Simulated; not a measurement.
All numbers below come from DFT PBE, scalar-relativistic, plane waves, PAW. Settings: cutoff 420 eV, Γ-centred meshes spaced at most about 0.3 Å⁻¹, and about 0.25 Å⁻¹ or finer for metals (2π included), Gaussian smearing. No spin polarisation.

Each guess is relaxed in cell and atoms at zero pressure, on a coarse mesh first where it starts far from rest and then on a converged one. The steps can't lower the symmetry of the start, but it can rise. Energies are static (0 K, no zero-point motion).

Two unrelaxed guesses for MgCd2Te3:

A.

```cif
data_structure
_symmetry_space_group_name_H-M 'P6/mmm'
_symmetry_Int_Tables_number 191
_cell_length_a 6.3658
_cell_length_b 6.3658
_cell_length_c 5.2454
_cell_angle_alpha 90.000
_cell_angle_beta 90.000
_cell_angle_gamma 120.000
_cell_volume 184.08
loop_
_atom_site_label
_atom_site_type_symbol
_atom_site_symmetry_multiplicity
_atom_site_Wyckoff_symbol
_atom_site_fract_x
_atom_site_fract_y
_atom_site_fract_z
_atom_site_occupancy
Mg1 Mg 1 a 0.00000 0.00000 0.00000 1
Cd1 Cd 2 c 0.33333 0.66667 0.00000 1
Te1 Te 3 g 0.50000 0.00000 0.50000 1
```

B.

```cif
data_structure
_symmetry_space_group_name_H-M 'P-6m2'
_symmetry_Int_Tables_number 187
_cell_length_a 4.3044
_cell_length_b 4.3044
_cell_length_c 21.0267
_cell_angle_alpha 90.000
_cell_angle_beta 90.000
_cell_angle_gamma 120.000
_cell_volume 337.39
loop_
_atom_site_label
_atom_site_type_symbol
_atom_site_symmetry_multiplicity
_atom_site_Wyckoff_symbol
_atom_site_fract_x
_atom_site_fract_y
_atom_site_fract_z
_atom_site_occupancy
Mg1 Mg 2 g 0.00000 0.00000 0.08333 1
Cd1 Cd 2 g 0.00000 0.00000 0.41667 1
Cd2 Cd 2 g 0.00000 0.00000 0.75000 1
Te1 Te 1 c 0.33333 0.66667 0.00000 1
Te2 Te 2 h 0.33333 0.66667 0.33333 1
Te3 Te 2 i 0.66667 0.33333 0.16667 1
Te4 Te 1 f 0.66667 0.33333 0.50000 1
```

Problem. Do they relax into the same structure? If not, which is lower?

Solution. No. B ends lower, by 0.67 eV/atom. A: P6/mmm at 30.7 Å³/atom → P6/mmm at 32.0 Å³/atom; B: P-6m2 at 28.1 Å³/atom → P-6m2 at 28.3 Å³/atom. Counting Te atoms around Cd and Mg (those within 1.25 times the shortest such distance or 1.15 times the sum of covalent radii, 1.27 where that leaves under three; the shortest distance is added where it exceeds 1.18 times the sum of covalent radii), the end of A has Mg 12 from 4.2 Å, Cd 6 and the end of B has Mg 6, Cd 6. End of A. Conventional cell: a = 6.680 Å, c = 4.971 Å. Mg has 6 Cd at 3.86 Å and 12 Te at 4.16 Å; Cd is surrounded by 6 Te at 3.15 Å, 3 Mg at 3.86 Å and 3 Cd at 3.86 Å; Te has 4 Cd at 3.15 Å, 4 Te at 3.34 Å and 4 Mg at 4.16 Å. End of B. Conventional cell: a = 4.303 Å, c = 21.173 Å. Mg is surrounded by 6 Te at 3.00–3.02 Å, 1 Mg at 3.42 Å and 1 Cd at 3.48 Å; Cd on its first site is surrounded by 6 Te at 3.07 Å and 2 Cd at 3.59–3.60 Å; Te on a site of symmetry -6m2 has 6 Mg at 3.02 Å; 4 more sites not described.

Ends held by symmetry can be saddle points. Neither end is the lowest form computed: that has Mg and Cd ordered on zinc blende sites, space group I-4m2 (No. 119) and lies 155 meV/atom below the better end. These runs have no spin–orbit coupling, which can matter for Te. Some structure types and database cells were kept out of the candidates from the start, so a known form may be missing.
